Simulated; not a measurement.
# Stability test of a Sn3W cell

Method: DFT PBE, scalar-relativistic, plane waves, PAW. Cutoff 420 eV; k points 8×8×8 on the computed 8-atom cell (Γ-centred); Gaussian smearing, width 0.10 eV; no spin polarisation.

The cell below (8 atoms, Pm-3n (No. 223)) is relaxed within its symmetry. It is a trial structure, and others of Sn3W can lie lower.

```yaml
crystal:
  lattice:
    - [5.57301, 0.00000, 0.00000]
    - [0.00000, 5.57301, 0.00000]
    - [0.00000, 0.00000, 5.57301]
  atoms:
    - { symbol: Sn, position: [0.00000, 0.50000, 0.25000] }
    - { symbol: Sn, position: [0.00000, 0.50000, 0.75000] }
    - { symbol: Sn, position: [0.25000, 0.00000, 0.50000] }
    - { symbol: Sn, position: [0.75000, 0.00000, 0.50000] }
    - { symbol: Sn, position: [0.50000, 0.75000, 0.00000] }
    - { symbol: Sn, position: [0.50000, 0.25000, 0.00000] }
    - { symbol: W, position: [0.00000, 0.00000, 0.00000] }
    - { symbol: W, position: [0.50000, 0.50000, 0.50000] }
```

For the test it was strained at random by about 1.5 %, the atoms were moved at random (σ = 0.05 Å), and all was relaxed without symmetry on a coarse k mesh with 0.1 eV smearing.

For metals, differences of a few meV/atom aren't resolved. Spin–orbit coupling is left out.

(1) What happens?

Answers

(1) It returns to Pm-3n (No. 223), within 1 meV/atom of the start's energy. No instability shows in this cell, though one random start can't exclude a very soft mode.

Cost: 3 runs of about 3 core-minutes in all, on Intel Xeon 6975P-C (Granite Rapids) (shared hosts).